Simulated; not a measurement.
Set up this calculation, as the native input.

```yaml
Task: relaxation of cell and atoms
Functional: LDA
Potentials_or_basis: built-in PAW
Cutoff: "420 eV (not typed: the program's choice for these potentials)"
k_mesh: 10 × 10 × 10
Occupations: fermi-dirac, width 0.05 eV
Spin: no spin polarisation
Hubbard_terms: Ir d U = 5 eV
Hubbard_projectors: ortho-atomic (the default)
Double_counting: fll (the default)
```

BIr:

```
B Ir
1.0
     2.73593    0.00000    0.00000
     0.00000    2.73593    0.00000
     0.00000    0.00000    2.73593
B Ir
1 1
Direct
  0.50000 0.50000 0.50000
  0.00000 0.00000 0.00000
```

The cell was built by a generator and needn't be a form met in nature.

The input as run:

input.yaml

```yaml
crystal:
  lattice:
    - [2.73593, 0.0, 0.0]
    - [0.0, 2.73593, 0.0]
    - [0.0, 0.0, 2.73593]
  atoms:
    - { symbol: B, position: [0.5, 0.5, 0.5] }
    - { symbol: Ir, position: [0.0, 0.0, 0.0] }
hamiltonian:
  xc: lda
  pseudopotentials: { kind: paw }
  hubbard: { sites: [{ species: Ir, l: d, u_eff: 5.0 }] }
kpoints:
  mp_grid: { grid: [10, 10, 10] }
scf:
  occupations: { method: fermi_dirac, width: 0.05 }
output:
  forces: true
  stress: true
  eigenvalues: true
relax:
  f_tol: 0.01
  max_steps: 40
  cell: { stress_tol: 0.05 }
```

Potentials or basis: built-in PAW.

The run is started by

```bash
$ dft run input.yaml --threads 2 --pin off --max-ram 5632MiB --backend cpu --events-out ev --progress --plain --runs-dir out
```

It gave:

```
Relaxed volume                         : 9.86 Å³/atom
Relaxed cell                           : a = 2.701 Å, b = 2.701 Å, c = 2.701 Å, α = 90.00°, β = 90.00°, γ = 90.00°
Space group after relaxing (to 0.05 Å) : Pm-3m (No. 221)
Energy gained by relaxing              : 16.4 meV/atom
Ionic steps                            : 5
Pressure after relaxing                : 0.0 GPa
Band gap on the k mesh                 : none (metal or under the smearing width)
```

Caveat: the plane-wave basis is chosen anew once the cell has moved, so the energies of steps on either side of that aren't comparable; U without spin polarisation on a metal has little footing; the PAW data sets come from PBE, with cores solved anew for the run's functional, which leaves a small shift of forces and pressure; the U is typed as a test and isn't derived for this compound.

It took 4.5 s on 2 threads of Arm Neoverse V2, with other jobs on the host, peak memory 0.3 GiB.
